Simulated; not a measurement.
Computed with an electronic-structure code, DFT PBE, scalar-relativistic, plane waves, PAW. Settings: cutoff 420 eV, Γ-centred meshes spaced at most about 0.3 Å⁻¹, and about 0.25 Å⁻¹ or finer for metals (2π included), Gaussian smearing. No spin polarisation.

Each guess is relaxed in cell and atoms at zero pressure, on a coarse mesh first where it starts far from rest and then on a converged one. The steps can't lower the symmetry of the start, but it can rise. Energies are static (0 K, no zero-point motion).

Two unrelaxed guesses for LiSb2:

A.

```
CELL_PARAMETERS angstrom
5.22918 0.00000 0.00000
-2.61459 4.52860 0.00000
0.00000 0.00000 7.27743
ATOMIC_POSITIONS crystal
Li 0.00000 0.00000 0.00000
Li 0.00000 0.00000 0.50000
Sb 0.33333 0.66667 0.24687
Sb 0.33333 0.66667 0.75313
Sb 0.66667 0.33333 0.75313
Sb 0.66667 0.33333 0.24687
```

B.

```
CELL_PARAMETERS angstrom
-3.36043 3.36043 2.78280
3.36043 -3.36043 2.78280
3.36043 3.36043 -2.78280
ATOMIC_POSITIONS crystal
Li 0.25000 0.25000 0.00000
Li 0.75000 0.75000 0.00000
Sb 0.66049 0.16049 0.82098
Sb 0.16049 0.33951 0.50000
Sb 0.33951 0.83951 0.17902
Sb 0.83951 0.66049 0.50000
```

Task: Do they relax into the same structure? If not, which is lower?

Result: No. B ends lower, by 21 meV/atom. A: P6/mmm at 28.7 Å³/atom → P6/mmm at 26.0 Å³/atom; B: I4/mcm at 20.9 Å³/atom → I4/mcm at 23.2 Å³/atom. Counting Sb atoms around Li (those within 1.25 times the shortest such distance or 1.15 times the sum of covalent radii; the shortest distance is added where it is long for a bond), the end of A has Li 12 from 3.5 Å and the end of B has Li 8. The end of B holds Sb–Sb pairs (shortest 2.94 Å); in the end of A the shortest Sb–Sb distance is 3.08 Å, near bonding range too. End of A. Conventional cell: a = 5.341 Å, c = 3.163 Å. Li has 2 Li at 3.16 Å and 12 Sb at 3.47 Å; around Sb lie 5 Sb at 3.08–3.16 Å and 6 Li at 3.47 Å. End of B. Conventional cell: a = 7.060 Å, c = 5.592 Å. Li is surrounded by 2 Li at 2.80 Å and 8 Sb at 3.04 Å; around Sb lie 1 Sb at 2.94 Å, 4 Li at 3.04 Å, 6 Sb at 3.47–3.49 Å and 4 Sb at 3.82 Å.

Ends held by symmetry can be saddle points. For metals, differences of a few meV/atom aren't resolved. Spin–orbit coupling, which can matter for Sb, is left out.
